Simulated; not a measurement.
MgSe: electron density at the nuclei under pressure

```
Mg Se
1.0
     0.00000    2.99794    2.99794
     2.99794    0.00000    2.99794
     2.99794    2.99794    0.00000
Mg Se
1 1
Cartesian
  0.0000 0.0000 0.0000
  1.4990 1.4990 1.4990
```

Atom numbers follow the list: Mg1, Se2.

Conventional cell: a = 5.996 Å, b = 5.996 Å, c = 5.996 Å, α = 90.00°, β = 90.00°, γ = 90.00°. Mg (atom 1) has 4 Se at 2.60 Å as nearest neighbours. Se (atom 2) is surrounded by 4 Mg at 2.60 Å.

The cell was built from the zincblende type and relaxed in the same program, and has space group F-43m; it needn't be a known or the stable phase.

Level of theory: DFT, PBE, all-electron PAW with datasets made for the crystal, scalar-relativistic.

The runs use a Γ-centred 10×10×10 k mesh, Fermi–Dirac smearing of 0.03 eV, cutoff 160 eV (chosen by the program for this cell), no spin polarisation.

The contact density is the mean electron density over the nuclear volume; its changes follow the s electrons' response to bonding and compression. Changes below are taken from the unscaled cell, where it is 7802.65 e/Å³ at Mg1, 262939 e/Å³ at Se2.

```tsv
V/V(cell)	P (GPa)	Δρ(0) Mg1 (e/Å³)	Δρ(0) Se2 (e/Å³)
0.9500	2.5	?	?
1.0000	0.0	0.00	0.00
1.0500	-2.0	?	1.05
```

Question: What belongs in the row "0.9500", column "Δρ(0) Mg1 (e/Å³)"?

Answer: 0.13.

Question: What belongs in the row "0.9500", column "Δρ(0) Se2 (e/Å³)"?

Answer: -1.03.

Question: Fill in "Δρ(0) Mg1 (e/Å³)" for the row "1.0500".

Answer: -0.11.

The datasets are made afresh for each cell, so very small changes are uncertain.

Timing: 3 timed runs behind this (inputs of 2 atoms) took 3.9 to 9 s of wall time each, on one thread of Arm Neoverse V2. Launch command: `dft run input.yaml --threads 1 --pin off --max-ram 2048MiB --backend cpu --events-out ev --progress --plain --runs-dir out`. The hosts were shared, so the times are rough. The program was a development build.
